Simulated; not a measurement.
# How the conductance of ZrC/MoSe2/ZrC changes with thickness, part 3 of 6

Aim: the conductance of ZrC/MoSe2/ZrC junctions as the barrier thickens. Both electrodes are ZrC rock salt(111); the barrier is MoSe2 3R layers (two layers in the relaxed core). In the first transport cell, after relaxation, the nearest pair of electrode and barrier is Zr–Se at 2.77 Å, along the normal, at the lower face and Zr–Se at 2.77 Å, along the normal, at the upper one. All share a net of side 3.33 Å, which strains the lower electrode by +0.0 % and the barrier by +0.9 %, against typed lattice constants near PBE's. The first steps treat the bulk electrodes alone.

PBE+D3(BJ) DFT, plane waves, PAW files (the session's first sound run).

So far. Step 3 (Relaxation): The largest force component on a free atom ends at 0.021 eV/Å. The work functions of the outer faces are 6.03 and 6.05 eV.

### 4. T(E) of the junction

This step: PBE DFT, plane waves, PAW files; ballistic transmission by layer matching between semi-infinite leads.

System of this step: ZrC/MoSe2/ZrC. The cell holds 36 atoms: 16 Zr, 14 C, 4 Se and 2 Mo. Cell: a = 3.330 Å, b = 3.330 Å, c = 66.018 Å, α = 90.0°, β = 90.0°, γ = 120.0°. Regions: left electrode, 15 atoms (8 Zr and 7 C); barrier, 6 atoms (4 Se and 2 Mo); right electrode, 15 atoms (8 Zr and 7 C). Vacuum lies along c.

The relaxed core is set between ideal electrode layers (this cell holds 6 atomic planes between the electrodes; where that differs from the relaxed slab, whole periods were copied in or cut out without a new relaxation), which the solver continues as semi-infinite leads. A wide energy window on a coarse mesh (12×12) shows where the Fermi level lies against the barrier's bands; the projected density of states shows how far the metals' states reach in.

File input.yaml:

```yaml
crystal:
  lattice:
    - [3.33, 0.0, 0.0]
    - [-1.665, 2.8838645946, 0.0]
    - [0.0, 0.0, 66.0179328256]
  atoms:
    - { symbol: Zr, position: [0.33333333, 0.66666667, 0.1060317962] }
    - { symbol: C, position: [0.66666667, 0.33333333, 0.126375218] }
    - { symbol: Zr, position: [0.0, 0.0, 0.1467186398] }
    - { symbol: C, position: [0.33333333, 0.66666667, 0.1670620616] }
    - { symbol: Zr, position: [0.66666667, 0.33333333, 0.1874054834] }
    - { symbol: C, position: [0.0, 0.0, 0.2077489053] }
    - { symbol: Zr, position: [0.33333333, 0.66666667, 0.2280923271] }
    - { symbol: C, position: [0.66666667, 0.33333333, 0.2484357489] }
    - { symbol: Zr, position: [0.0, 0.0, 0.2687791707] }
    - { symbol: C, position: [0.33333333, 0.66666667, 0.2891225925] }
    - { symbol: Zr, position: [0.66666667, 0.33333333, 0.3094660143] }
    - { symbol: C, position: [0.0, 0.0, 0.3298094361] }
    - { symbol: Zr, position: [0.33333333, 0.66666667, 0.3501528579] }
    - { symbol: C, position: [0.66666667, 0.33333333, 0.3704962797] }
    - { symbol: Zr, position: [0.0, 0.0, 0.3850063513] }
    - { symbol: Se, position: [0.0, 0.0, 0.4269855684] }
    - { symbol: Mo, position: [0.66666667, 0.33333333, 0.4523943756] }
    - { symbol: Se, position: [0.0, 0.0, 0.4774894509] }
    - { symbol: Se, position: [0.66666667, 0.33333333, 0.5224257453] }
    - { symbol: Mo, position: [0.33333333, 0.66666667, 0.5475062565] }
    - { symbol: Se, position: [0.66666667, 0.33333333, 0.5729418809] }
    - { symbol: Zr, position: [0.66666667, 0.33333333, 0.6149539733] }
    - { symbol: C, position: [0.0, 0.0, 0.6295037203] }
    - { symbol: Zr, position: [0.33333333, 0.66666667, 0.6498471421] }
    - { symbol: C, position: [0.66666667, 0.33333333, 0.6701905639] }
    - { symbol: Zr, position: [0.0, 0.0, 0.6905339857] }
    - { symbol: C, position: [0.33333333, 0.66666667, 0.7108774075] }
    - { symbol: Zr, position: [0.66666667, 0.33333333, 0.7312208293] }
    - { symbol: C, position: [0.0, 0.0, 0.7515642511] }
    - { symbol: Zr, position: [0.33333333, 0.66666667, 0.7719076729] }
    - { symbol: C, position: [0.66666667, 0.33333333, 0.7922510947] }
    - { symbol: Zr, position: [0.0, 0.0, 0.8125945166] }
    - { symbol: C, position: [0.33333333, 0.66666667, 0.8329379384] }
    - { symbol: Zr, position: [0.66666667, 0.33333333, 0.8532813602] }
    - { symbol: C, position: [0.0, 0.0, 0.873624782] }
    - { symbol: Zr, position: [0.33333333, 0.66666667, 0.8939682038] }
kpoints:
  mp_grid: { grid: [12, 12, 1] }
scf:
  occupations: { method: fermi_dirac, width: 0.1 }
  max_iter: 150
hamiltonian:
  xc: pbe
output:
  transmission:
    kmesh: [12, 12]
    e_range: [-4, 2]
    de: 0.1
    leads: [[6, 8], [28, 30]]
  dos: { projected: true, e_range: [-6, 5], de: 0.05 }
  write_potential: true
  write_density: true
  volumetric_format: npy
  elf: true
```

On the command line:

```console
dft run input.yaml --threads 4 --pin off --max-ram 10240MiB --backend cpu --events-out ev --progress --plain --runs-dir out
```

Numbers of over 12 decimals in the logs are rounded to 6 here.

The log of the run:

```text
[...]
Crystal: 36 atoms, lattice volume = 633.988 Å³
Basis set: ecut = 420 eV, 12593 PW (Γ)
Bands: 206, of which v1, the nominal top of the filled ones, is band 170 counted from 1 (169 counted from 0)
Symmetry: 6 space group operations
[...]
k-points: 19 of 144 (time reversal used)
[...]
SCF iter   1: F=—  HF=-102267.946872 eV  |F-HF|=—  |Δ(HF+E_count)|=         —  Δρ=7.55e-3  dr2=3.51e1  ethr=1.77e-3  ⟨swp⟩=7.3  Hψ=16122  notcnv=0  defer=36
[...]
SCF iter  12: F=-102267.712818 eV  HF=-102267.712819 eV  |F-HF|=3.73e-8  |Δ(HF+E_count)|=   1.16e-9  Δρ=6.58e-7  dr2=3.98e-8  ethr=2.94e-11  ⟨swp⟩=17.4  Hψ=11125  notcnv=0
SCF 1 converged in 12 iterations: F = -102267.712818 eV  dr2 = 3.98e-8
[...]
transmission: 117 of 1159 steps passed
transmission: 235 of 1159 steps passed
[...]
transmission: 1159 of 1159 steps passed
WARN: The output density's exchange-correlation potential varies sharply where the density is thin. Do not read a vacuum level from v_tot or v_xc, or from such a field of the output density. On a cell that repeats whose density bears no net charge and no dipole along the vacuum's axis use v_es (v_loc + v_h of the components); under efield.dipole_correction with no amplitude use v_es + v_field, which holds any externa [...]
SCF converged after 12 iterations
Free energy (F): -102267.712818 eV
[...]
Internal energy: -102267.147727 eV  (E = F + TS)
E sigma→0 (E₀):  -102267.430273 eV
Entropy (-TS):   -0.565091 eV (-15.697 meV/atom)
Fermi energy:    11.457633 eV
[...]
--- Band table (eV; the first three rows and the last of 19) ---
  k-point 0: bands = [... 166 lower, 11.7005, 11.7005, 12.1775, 12.1775, 12.1807, 12.1807, 12.5286, 12.5298, ... 32 higher]
  k-point 1: bands = [... 166 lower, 11.4292, 11.4327, 11.9585, 11.9654, 12.1713, 12.1740, 12.2273, 12.2330, ... 32 higher]
  k-point 2: bands = [... 166 lower, 11.1012, 11.1022, 11.3824, 11.3983, 11.6325, 11.6619, 11.9056, 11.9229, ... 32 higher]
  k-point 18: bands = [... 166 lower, 11.2215, 11.2985, 11.4305, 11.4308, 11.7954, 11.7968, 11.7971, 11.8357, ... 32 higher]
--- Transmission ---
  basis      : 85 plane waves across, 61 finite elements along
  points     : 19, standing for a mesh of 12 x 12
  energies   : 61 from -4.000000 to 2.000000 eV about the Fermi level, 0.100000 eV apart; the leads are filled to 0.000000 eV, and channels, transmission and decay are at 0.000000 eV
  crystal 0  : Zr1C1, at the sites [6, 8], period 2.6861 Å, over 18.80 Å; its Hamiltonian steps by up to 4.7 meV
    offset         : up to 0.0000 Å between an atom of the period and one for which it stands
    channels       : 2.083333e-1 a spin
    conductance    : none, the energies end too early or step too widely for 300 K: set another output.transmission.e_range or a lower de, or, where they end at an eighth of basis.ecutwfc, a higher one
    slowest decay  : 0.0443 /Å at (0.1667, 0.0000)
[...]
channels       : 2.083333e-1 a spin
[...]
slowest decay  : 0.0444 /Å at (0.1667, 0.0000)
  junction   : crystal 0 to crystal 1, 17.60 to 48.13 Å
    transmission   : 4.404925e-3 a spin
[...]
```

Elapsed: 4.4 min, on 4 threads of Arm Neoverse V1, shared host; peak memory 4.4 GiB; 17 min of CPU time.

This step gave:

* free energy: -102267.7128 eV
* Fermi energy: 11.46 eV
* level to which the leads are filled: 0 eV from the Fermi level
* transmission at the Fermi level (a spin, zone mean): 0.004405
* channels of the lower lead: 0.2083
* channels of the upper lead: 0.2083
* potential step in the lower lead: 4.7 meV
* potential step in the upper lead: 5 meV

One spin. Table of transmission, zone mean by energy, zero at the Fermi level:

```csv
energy (eV),"transmission, zone mean"
-4.00,0.119
-3.90,0.220
-3.70,0.0647
-3.40,0.0412
-3.10,0.0958
-2.90,0.0171
-2.60,0.0462
-2.50,0.163
-2.30,0.0359
-2.00,0.0150
-1.70,0.00233
-1.40,4.7e-4
-1.10,3.9e-5
-0.90,4.2e-5
-0.60,1.0e-4
-0.30,1.2e-5
0.00,0.00440
0.30,0.0106
0.60,0.00728
0.80,0.208
0.90,0.103
1.10,0.154
1.20,0.264
1.40,0.115
1.70,0.167
2.00,0.0971
```

One spin. The open channels, zone mean by energy, zero at the Fermi level:

```csv
energy (eV),lower lead,upper lead
-4.00,0.944,0.944
-3.80,0.944,0.944
-3.60,0.986,0.986
-3.40,1.07,0.986
-3.20,1.07,1.07
-3.00,0.903,0.903
-2.80,0.958,0.958
-2.60,1.42,1.42
-2.30,2.33,2.33
-2.10,2.38,2.29
-1.90,1.94,1.94
-1.70,1.67,1.67
-1.50,1.42,1.42
-1.30,1.29,1.29
-1.10,1.08,1.08
-0.90,0.875,0.875
-0.70,0.833,0.833
-0.50,0.583,0.583
-0.30,0.5,0.5
-0.10,0.292,0.292
0.00,0.208,0.208
0.10,0.229,0.229
0.30,0.5,0.5
0.60,0.542,0.542
0.80,0.75,0.75
1.00,0.861,0.861
1.20,0.951,0.951
1.40,1,1
1.60,1.12,1.12
1.80,1.33,1.33
2.00,1.29,1.29
```

Transmission over k1 and k2. At 0.0000 eV from the Fermi level; zeros and values more than six decades under the largest are shown at that floor.

log10 of the mean of each cell; the least values stand at a floor. Values, 12 rows by 12 columns:
```
-7.0 -7.0 -7.0 -7.0 -7.0 -7.0 -7.0 -7.0 -7.0 -7.0 -7.0 -7.0
-7.0 -7.0 -2.0 -7.0 -7.0 -7.0 -2.0 -7.0 -7.0 -7.0 -7.0 -7.0
-7.0 -7.0 -7.0 -1.0 -7.0 -7.0 -1.0 -7.0 -7.0 -7.0 -7.0 -7.0
-7.0 -7.0 -7.0 -7.0 -7.0 -7.0 -7.0 -7.0 -7.0 -7.0 -7.0 -7.0
-7.0 -7.0 -7.0 -7.0 -7.0 -4.6 -4.6 -7.0 -7.0 -7.0 -7.0 -7.0
-7.0 -7.0 -2.0 -1.0 -7.0 -4.6 -6.0 -4.6 -7.0 -1.0 -2.0 -7.0
-7.0 -7.0 -7.0 -7.0 -7.0 -7.0 -4.6 -4.6 -7.0 -7.0 -7.0 -7.0
-7.0 -7.0 -7.0 -7.0 -7.0 -7.0 -7.0 -7.0 -7.0 -7.0 -7.0 -7.0
-7.0 -7.0 -7.0 -7.0 -7.0 -7.0 -1.0 -7.0 -7.0 -1.0 -7.0 -7.0
-7.0 -7.0 -7.0 -7.0 -7.0 -7.0 -2.0 -7.0 -7.0 -7.0 -2.0 -7.0
-7.0 -7.0 -7.0 -7.0 -7.0 -7.0 -7.0 -7.0 -7.0 -7.0 -7.0 -7.0
-7.0 -7.0 -7.0 -7.0 -7.0 -7.0 -7.0 -7.0 -7.0 -7.0 -7.0 -7.0
```
Columns: k1 (b1) from -0.5 to 0.417; rows upwards: k2 (b2) from -0.5 to 0.417.

Open channels of the lower lead over k1 and k2. At 0.0000 eV from the Fermi level.

Ten even steps from '0' (0.00) to '9' (3.00):
```
000000000000
003000300000
000300300000
000000000000
000006600000
303306960330
000000660000
000000000000
000000300300
000000300030
000000000000
300000300000
```
Columns: k1 (b1) from -0.5 to 0.417; rows upwards: k2 (b2) from -0.5 to 0.417.

Projected DOS an atom over height of the atomic layer and energy from the Fermi level. Layers: Zr C Zr C Zr C Zr C Zr C Zr C Zr C Zr Se Mo Se Se Mo Se Zr C Zr C Zr C Zr C Zr C Zr C Zr C Zr; projections on atoms miss part of the total, and the computed bands can run out at the top of the range; a column is the mean of 3 neighbouring layers, the last of those left over.

Ten even steps from '0' (0.00 states/eV) to '9' (1.84 states/eV), each cell a mean:
```
312222222213
412124421214
312113321213
211125421112
211026621112
101135621101
400021120004
510142251115
211110011112
011100001110
122211112221
244315513442
498932239994
788965559787
532255552235
322255552223
222234432222
222124421222
110123321011
000014410000
000004400000
000004400000
```
Columns: height of the atomic layer (Å) from 8.34 to 57.7 (not evenly spaced); rows upwards: energy from the Fermi level (eV) from -6 to 3.

ELF in the ca plane at fractional y = 0.333, with atoms of C and Zr and Mo and Se within 0.2 Å of it. It is the smooth field of the valence electrons, not physical close to the nuclei.

Ten even steps from '0' (0.04) to '9' (0.86), each cell a mean:
```
05898874213788886203663232112688731013423664
28986686224775798328888412236877873112127888
49962376225751499338428612357831785221048438
39973576225763698338758512347854885222038659
17998885214787897216886222114788852113215886
03677763212577764101332342111367411114532232
00133321231133321101135762232123112225774113
00012211331122100011246762232111013325875214
01456642221356542100123552111245212225752112
```
Columns run along c (16.0 Å, from fractional 0.50 to 0.74 of the cell), rows up along a (3.3 Å). Atoms in or near the plane, at fractional coordinates: Se at (0.52, 0.67), Se at (0.57, 0.67), Zr at (0.61, 0.67), C at (0.67, 0.67), Zr at (0.73, 0.67).

Valence density in the ca plane at fractional y = 0.333, with atoms of C and Zr and Mo and Se within 0.2 Å of it. It is the smooth field of the valence electrons, not physical close to the nuclei.

Ten steps, logarithmic in the rise over the least value, from '0' (0.0 e/Å³) to '9' (3.9 e/Å³), each cell a mean:
```
00000000000000112234456654443444577654433445
00000000000000112233467775433334799974333346
00000000000000112233568876433335899984333346
00000000000000112233567876433335899974333346
00000000000000112234456765433334689864333345
00000000000000112344445554444444456544444444
00000000000000112355544444555555443445555554
00000000000000112456543344665555433445555654
00000000000000112345544444554454444444544554
```
Columns run along c (16.0 Å, from fractional 0.00 to 0.24 of the cell), rows up along a (3.3 Å). Atoms in or near the plane, at fractional coordinates: C at (0.13, 0.67), Zr at (0.19, 0.67).

Electrostatic potential energy in the ca plane at fractional y = 0.333, with atoms of C and Zr and Mo and Se within 0.2 Å of it. With pseudopotentials it is smooth inside the atoms' cores, unlike the true potential.

Ten even steps from '0' (-55 eV) to '9' (14 eV), each cell a mean:
```
99876789999876789987657899999998999999997557
99777768999767778984103689999843799999974103
99778868998678868872000589999610499999972001
99778768999678768973001689999721699999973001
99866679999866679986335799999977899999986335
99988899888988899998778999888999998899998778
99999998778999999999999998878999987789999999
99999998778999999999999998777899987789999999
99999998888999999999889999888999988889999889
```
Columns run along c (16.0 Å, from fractional 0.50 to 0.74 of the cell; values clipped at the 3rd and 97th percentile), rows up along a (3.3 Å). Atoms in or near the plane, at fractional coordinates: Se at (0.52, 0.67), Se at (0.57, 0.67), Zr at (0.61, 0.67), C at (0.67, 0.67), Zr at (0.73, 0.67).

At the Fermi level the transmission is 0.0044, as a zone mean for one spin on this coarse mesh. At the Fermi level the layers of this cell's barrier hold from 0.12 to 0.94 states an eV and atom: none is empty there, through tails of the electrodes' states or through bands of its own. In the worse lead the potential repeats within 5 meV, which the program lets pass.

(Continued in part 4 of 6.)

[Logs are printed without paths, hosts, clocks, repeated set-up lines and the standing remarks that a program may print on its own settings, such as how far it seeks lower states.]

[Hosts, paths, dates, database ids (printed as entryN), source tags and the programs' standing remarks are cut or masked in the printed files.]
